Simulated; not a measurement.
Consider a crystal of K₃Mo₂Rh in space group P-62m (No. 189), with K on 3g; Mo on 2c; Rh on 1a. The cell of K₃Mo₂Rh is invented: LaGa2Pt3 type (P6/mmm) distorted into a subgroup (cell multiple 1; largest shift (Å) 0.33).

Level of theory: DFT PBE, scalar-relativistic, plane waves, PAW. Cutoff 420 eV, Γ-centred mesh, Gaussian smearing, no spin polarisation.

Energies over the elements count from the elements' standard structures at the same level, with no fitted energy shifts.

Problem. Predict the relaxed structure.

Solution.

Space group P-62m (No. 189). a = 4.974 Å, b = 4.974 Å, c = 6.020 Å, α = 90.00°, β = 90.00°, γ = 120.00°
```tsv
atom	site	symmetry	x	y	z
K	3g	m2m	0.6725	0.0000	0.5000
Mo	2c	-6..	0.3333	0.6667	0.0000
Rh	1a	-62m	0.0000	0.0000	0.0000
```

K is surrounded by 6 K at 2.82–2.90 Å, 2 Rh at 3.42 Å and 4 Mo at 3.44 Å; Mo has 3 Mo at 2.87 Å, 3 Rh at 2.87 Å and 6 K at 3.44 Å; around Rh lie 6 Mo at 2.87 Å and 6 K at 3.42 Å. Another local minimum with the same sites may exist.

Problem. And its energy and gap?

Solution. The formation energy is +1.36 eV/atom. The gap on the 12×12×6 mesh of the 6-atom cell is 0 eV (a metal). It can't be a ground state, since the elements alone are lower.

The last run used Gaussian smearing of 0.10 eV. Symmetry constrained the relaxation, so the result can be a saddle point.

Wall-clock times with 6 atoms in the input, where recorded: PBE single point (2 runs), 5.8 to 59 s each; PBE cell relaxation (3 runs), 27 s to 3.1 min each. They ran on one thread of Arm Neoverse V1. The times give a sense of scale, and aren't a controlled comparison. The hosts were shared with other jobs. The program was a development build.
